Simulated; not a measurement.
Input

```yaml
crystal:
  lattice:
    - [3.6659771916, 0.0, 0.0]
    - [-1.8329885958, 3.1748293776, 0.0]
    - [0.0, 0.0, 5.9672550547]
  atoms:
    - { symbol: Tm, position: [0.3333333333, 0.6666666667, 0.25], spin: 1.147 }
    - { symbol: Tm, position: [0.6666666667, 0.3333333333, 0.75], spin: 1.147 }
hamiltonian:
  xc: pbe
  pseudopotentials:
    kind: paw
    paw:
      Tm: "pseudopotentials/Tm.paw"
basis:
  ecutwfc: 420
  fft_grid_basis: typed
kpoints:
  mp_grid: { grid: [13, 13, 7], shift: [0, 0, 0] }
magnetization:
  spin_polarized: true
scf:
  occupations: { method: fermi_dirac, width: 0.05 }
```

and its output:

```
Warning: where this run starts from atoms, the 4f shell of Tm (site 0, from 0) starts with a moment of 1.50 μB, by Hund's first rule and in the place of the 1.15 μB that the deck gives it, the electrons of either spin spread evenly over its orbitals. The first iterations hold it so, then one of them chooses the order of the orbitals in the run's own bands; that SCF has its whole band count from the start. From atoms the spins of two such shells start parallel, and a state with them opposed can lie lower; the other sense is tried behind the close alone, where the run goes by scf.lower_state_search: standard or full and nothing bars that. To start from spheres of the given moment, with no order chosen, type scf.initial_density.shell_occupations: []
Warning: where this run starts from atoms, the 4f shell of Tm (site 1, from 0) starts with a moment of 1.50 μB, by Hund's first rule and in the place of the 1.15 μB that the deck gives it, the electrons of either spin spread evenly over its orbitals. The first iterations hold it so, then one of them chooses the order of the orbitals in the run's own bands; that SCF has its whole band count from the start. From atoms the spins of two such shells start parallel, and a state with them opposed can lie lower; the other sense is tried behind the close alone, where the run goes by scf.lower_state_search: standard or full and nothing bars that. To start from spheres of the given moment, with no order chosen, type scf.initial_density.shell_occupations: []
band count auto-derived: 30 (N_el = 46.0; filled up to band 23; 29 by the electrons, moments and atoms)
Engine: dft, x86_64-unknown-linux-gnu
Pseudopotentials: kind: paw
Pseudopotential: Tm, paw, valence charge 23, recommended cutoff 420 eV (normal) 
Functional definition: PBE
  parameter kappa = 0.804
  parameter beta = 0.06672455060314922
  exchange = pbe_x(kappa = kappa, mu = beta*pi^2/3)
  correlation = pbe_c(beta = beta)
Crystal: 2 atoms, lattice volume = 69.452 Å³
Basis set: ecut = 420 eV, 1363 PW (Γ)
Bands: 30, of which v1, the nominal top of the filled ones, is band 23 counted from 1 (22 counted from 0)
Symmetry: 24 space group operations
Space group: P63/mmc (ITA 194), of the structure as read, at distance tolerance 4.1e-5 Å
Magnetic group: BNS 194.263 (UNI 1493), of the structure as read, at distance tolerance 4.1e-5 Å
k-points: 84 of 1183
Non-local potential: Tm, projectors of the file, l = 0: 3, l = 1: 2, l = 2: 2, l = 3: 3
PAW form: soft (Blöchl's): semilocal exchange-correlation on the pseudo side does not see the compensation charge
PAW one-centre angular grid: Tm, 590 points (default); XC on 64 Gauss nodes
Initial density: superposition of atomic densities (chi_scale 0.1, normalization cell)
Initial wavefunctions: pseudopotential atomic-orbital guess
Functional: x = pbe(κ = 0.804, μ = 0.2195149727645171), c = pbe(β = 0.06672455060314922)
SCF iter   1: F=—  HF=-25823.013114 eV  |F-HF|=—  |Δ(HF+E_count)|=         —  Δρ=1.65e-2 (↑1.65e-2 ↓5.59e-3)  dr2=1.49e-1  dr2_m=6.23e-2  M=2.633 μB ∫|m|=2.816 μB  β_m=0.30  ethr=3.10e-3  ⟨swp⟩=5.3  Hψ=21382  notcnv=0  defer=6
spin=Collinear: Kerker preconditioning applied to the charge; magnetization (m = ρ↑ − ρ↓) channel mixes plain (no charge-response kernel on spin).
SCF iter   2: F=—  HF=-25823.196677 eV  |F-HF|=—  |Δ(HF+E_count)|=   1.84e-1  Δρ=1.05e-2 (↑1.05e-2 ↓7.60e-3)  dr2=5.20e-2  dr2_m=4.52e-2  M=2.570 μB ∫|m|=2.804 μB  β_m=0.58  ethr=3.23e-4  ⟨swp⟩=3.1  Hψ=11772  notcnv=0  defer=56
SCF iter   3: F=—  HF=-25823.079193 eV  |F-HF|=—  |Δ(HF+E_count)|=   1.17e-1  Δρ=5.88e-3 (↑5.88e-3 ↓4.12e-3)  dr2=1.79e-2  dr2_m=1.37e-2  M=2.445 μB ∫|m|=2.802 μB  β_m=0.63  ethr=1.13e-4  ⟨swp⟩=3.0  Hψ=9372  notcnv=0  defer=56
SCF iter   4: F=—  HF=-25823.310217 eV  |F-HF|=—  |Δ(HF+E_count)|=   2.31e-1  Δρ=8.23e-3 (↑1.68e-3 ↓8.23e-3)  dr2=3.69e-2  dr2_m=8.14e-3  M=2.304 μB ∫|m|=2.759 μB  β_m=0.74  ethr=3.90e-5  ⟨swp⟩=3.0  Hψ=11208  notcnv=0  defer=59
...
SCF iter  15: F=—  HF=-25823.160185 eV  |F-HF|=—  |Δ(HF+E_count)|=   3.42e-4  Δρ=8.72e-5 (↑8.72e-5 ↓4.61e-5)  dr2=1.83e-6  dr2_m=2.47e-6  M=2.177 μB ∫|m|=2.844 μB  β_m=0.99  ethr=8.48e-7  ⟨swp⟩=3.2  Hψ=50652  notcnv=0  defer=129
SCF iter  16: F=—  HF=-25823.160186 eV  |F-HF|=—  |Δ(HF+E_count)|=   1.29e-6  Δρ=2.22e-5 (↑2.16e-5 ↓2.22e-5)  dr2=7.83e-7  dr2_m=1.82e-8  M=2.178 μB ∫|m|=2.846 μB  β_m=0.99  ethr=3.98e-9  ⟨swp⟩=2.9  Hψ=45963  notcnv=0  defer=129
SCF iter  17: F=—  HF=-25823.160186 eV  |F-HF|=—  |Δ(HF+E_count)|=   8.15e-8  Δρ=4.52e-6 (↑3.55e-6 ↓4.52e-6)  dr2=1.47e-8  dr2_m=5.64e-9  M=2.178 μB ∫|m|=2.846 μB  β_m=0.99  ethr=1.70e-9  ⟨swp⟩=2.0  Hψ=34801  notcnv=0  defer=129
SCF iter  18: F=—  HF=-25823.160186 eV  |F-HF|=—  |Δ(HF+E_count)|=   5.77e-8  Δρ=4.98e-6 (↑1.92e-6 ↓4.98e-6)  dr2=1.24e-8  dr2_m=3.61e-9  M=2.178 μB ∫|m|=2.846 μB  β_m=1.00  ethr=3.20e-11  ⟨swp⟩=3.2  Hψ=44813  notcnv=0  defer=129
SCF iter  19: F=—  HF=-25823.160187 eV  |F-HF|=—  |Δ(HF+E_count)|=   1.08e-7  Δρ=5.45e-6 (↑1.82e-6 ↓5.45e-6)  dr2=1.74e-8  dr2_m=3.86e-9  M=2.177 μB ∫|m|=2.846 μB  β_m=1.00  ethr=2.69e-11  ⟨swp⟩=3.5  Hψ=53978  notcnv=0  defer=129
SCF iter  20: F=—  HF=-25823.160187 eV  |F-HF|=—  |Δ(HF+E_count)|=   4.19e-8  Δρ=2.15e-6 (↑1.03e-6 ↓2.15e-6)  dr2=2.60e-9  dr2_m=8.49e-10  M=2.177 μB ∫|m|=2.846 μB  β_m=1.00  ethr=2.69e-11  ⟨swp⟩=3.0  Hψ=43344  notcnv=0  defer=129
SCF iter  21: F=-25823.160187 eV  HF=-25823.160187 eV  |F-HF|=2.92e-8  |Δ(HF+E_count)|=   3.71e-8  Δρ=8.23e-6 (↑7.70e-7 ↓8.23e-6)  dr2=2.68e-8  dr2_m=1.08e-8  M=2.177 μB ∫|m|=2.846 μB  ethr=5.66e-12  ⟨swp⟩=3.7  Hψ=84198  notcnv=0
SCF 2 converged in 21 iterations: F = -25823.160187 eV  dr2 = 2.68e-8
SCF converged after 21 iterations
Magnetization: 2.1770 μB (24.0885 up, 21.9115 down)
Absolute magnetization: 2.8385 μB (∫|ρ↑−ρ↓|, with the PAW one-centre terms)
Spin contamination: 0.2805 ħ² per cell (⟨S²⟩ above its minimum at these occupations)
Per-site moments (μB) at R_I (Å): [(1.1817085989690328, 1.5089737977115365), (1.181708598969033, 1.5089737977115365)]
Free energy (F): -25823.160187 eV
Harris-Foulkes:  -25823.160187 eV  (|F-HF|=2.92e-8)
Internal energy: -25822.992602 eV  (E = F + TS)
E sigma→0 (E₀):  -25823.076394 eV
Entropy (-TS):   -0.167585 eV (-83.793 meV/atom)
Fermi energy:    10.686067 eV
--- Per-component energies (eV) ---
  E_band       = -21.338667
  E_kinetic    = 703.227421
  E_local      = -12601.569196  (includes V_loc(G=0)·N_el)
  E_nonlocal   = 2991.009611
  E_hartree    = 5292.612729
  E_xc         = -331.188011
  E_vxc        = -389.377772  (∫ρ·V_xc dr)
  E_paw        = -15133.714603  (= ΣΔE_a)
  E_vpaw       = -1309.832051  (= ΣTr[D̂ρ^β])
  E_aug_tail   = -0.000022  (compensation charges beyond the density's cutoff)
  E_ewald      = -6743.370530
  E_smearing   = -0.167585  (= −TS)
  E_closure    = 0.000000  (closes the sum)
  Σ components = -25823.160187   (vs F -25823.160187, Δ=0.00e0)
--- Band table (eV; the first three rows and the last of 644) ---
  k-point 0 ↑: bands = ["-39.7951", "-39.7721", "-13.2472", "-12.9148", "-12.9139", "-12.8597", "-12.8588", "-12.8361", "5.6624", "8.9168", "9.1054", "9.1266", "9.1288", "9.1378", "9.1437", "9.1978", "9.5133", "9.5186", "9.5731", "9.5733", "9.6083", "9.6161", "9.6193", "9.6255", "11.3199", "13.4136", "13.4213", "13.4553", "14.0179", "14.0279"]
  k-point 1 ↑: bands = ["-39.7939", "-39.7732", "-13.2278", "-12.9121", "-12.9112", "-12.8659", "-12.8616", "-12.8539", "5.7873", "8.7055", "9.1027", "9.1135", "9.1263", "9.1423", "9.1441", "9.1956", "9.5066", "9.5189", "9.5750", "9.5776", "9.6087", "9.6119", "9.6211", "9.6295", "11.3988", "13.3188", "13.3615", "13.3691", "13.9175", "13.9271"]
  k-point 2 ↑: bands = ["-39.7907", "-39.7764", "-13.1730", "-12.9185", "-12.9043", "-12.9034", "-12.8694", "-12.8680", "6.1501", "8.1350", "9.0983", "9.1028", "9.1257", "9.1448", "9.1533", "9.1887", "9.4998", "9.5158", "9.5798", "9.5882", "9.6024", "9.6140", "9.6235", "9.6331", "11.6366", "12.9575", "13.2988", "13.3062", "13.6922", "13.7010"]
  k-point 321 ↓: bands = ["-39.2457", "-39.2440", "-12.9136", "-12.8959", "-12.6506", "-12.6257", "-12.6047", "-12.5804", "9.1894", "9.4044", "10.1189", "10.1236", "10.1382", "10.1424", "10.1641", "10.2095", "10.2189", "10.2315", "10.5816", "10.5900", "10.6540", "10.6994", "10.7135", "10.7225", "11.1587", "11.1978", "12.1876", "12.3547", "14.1636", "14.8270"]
```

Open f shells have many self-consistent states, so the state found may not be the lowest.

Cost: the run behind this (2 atoms in its input) took 4.4 min of wall time on 4 threads (processor not recorded). The program was a development build.
